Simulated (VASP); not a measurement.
The system is HfS2, a slab with vacuum.

```
Hf S
1.0
     3.61836    0.00000    0.00000
    -1.80918    3.13359    0.00000
     0.00000    0.00000   32.00000
Hf S
1 2
Cartesian
  0.0000 0.0000 16.0000
  0.0000 2.0891 17.4555
  1.8092 1.0445 14.5445
```

The cell was built by a generator and needn't be a form met in nature.

Base run:

```yaml
Program: VASP 6.6.1
Functional: PBE
Dispersion: D3(BJ)
Potentials_or_basis: VASP PAW PBE potentials, release 64 (Hf_pv, S)
Cutoff: 520 eV
k_mesh: 9 × 9 × 1
Occupations: gaussian, width 0.02 eV
Spin: no spin polarisation
```

Its results: band gap on the k mesh 1.25 eV, indirect (least direct gap 2.08 eV); largest force 0.068 eV/Å.

Q: The run is repeated on the same cell with these changes: functional from PBE to HSE06; k mesh from 9 × 9 × 1 to 6 × 6 × 1. What comes out?

A: Band gap on the k mesh 2.01 eV, indirect (least direct gap 2.97 eV); largest force 0.324 eV/Å.

Several settings changed at once, so the effect can't be laid on one alone.

Caveats: spin-orbit coupling is left out, which moves the levels of the heavy elements; the PAW data sets were made with another functional, which shifts forces and pressure a little (some runs).

A k mesh can miss the band edges.

Not every run made on this cell is shown here.

Wall time of the runs with 3 atoms in the input: PBE+D3(BJ) single point, 2.5 min; HSE06+D3(BJ) single point, 44 min. They ran on one MPI rank of Intel Xeon Platinum 8559C (Emerald Rapids). Launch command: `mpirun -np 1 vasp_std > vasp.out`. Each time covers all that its run computed. The hosts were shared with other jobs.
